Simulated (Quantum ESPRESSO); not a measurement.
TiAs:

```
Ti As
1.0
     0.00000    2.88157    2.88157
     2.88157    0.00000    2.88157
     2.88157    2.88157    0.00000
Ti As
1 1
Direct
  0.00000 0.00000 0.00000
  0.75000 0.75000 0.75000
```

The cell was built by a generator and needn't be a form met in nature.

Base run:

| Item | Value |
| --- | --- |
| Program | Quantum ESPRESSO 7.5 |
| Functional | PBE |
| Potentials or basis | SSSP 1.3 efficiency PBE |
| Cutoff | 748 eV |
| Density cutoff | 5987 eV |
| k mesh | 8 × 8 × 8 |
| Occupations | fermi-dirac, width 0.05 eV |
| Spin | no spin polarisation |

Its results: band gap on the k mesh none (metal or under the smearing width); pressure 0.2 GPa.

Question: After a change of settings the same cell gave: band gap on the k mesh none (metal or under the smearing width); pressure 3.1 GPa. Which change was it?
A. potentials or basis from SSSP 1.3 efficiency PBE to PseudoDojo 0.4 FR PBE standard; cutoff from 748 eV to 1143 eV; density cutoff from 5987 eV to 4572 eV; spin from no spin polarisation to spin-orbit coupling, no magnetisation; hubbard projectors from ortho-atomic to none; valence electrons from 17 to 27
B. hubbard terms from none to Ti d U = 2 eV
C. hubbard terms from none to Ti d U = 4 eV
D. potentials or basis from SSSP 1.3 efficiency PBE to PseudoDojo 0.4.1 SR PBE standard; cutoff from 748 eV to 1143 eV; density cutoff from 5987 eV to 4572 eV; hubbard projectors from ortho-atomic to none; valence electrons from 17 to 27

Answer: C.

Caveats: U without spin polarisation on a metal has little footing (some runs); the U is typed as a test and isn't derived for this compound (some runs).

Wall time of the runs with 2 atoms in the input: PBE single point, 23 s; PBE+U single point (7 runs), 33 to 45 s each; PBE band structure, 2 min; PBE band structure with spin-orbit coupling, 9.5 min. They ran on one thread of Arm Neoverse V1 or Arm Neoverse V2. Each time covers all that its run computed. The hosts were shared, so the times are rough.
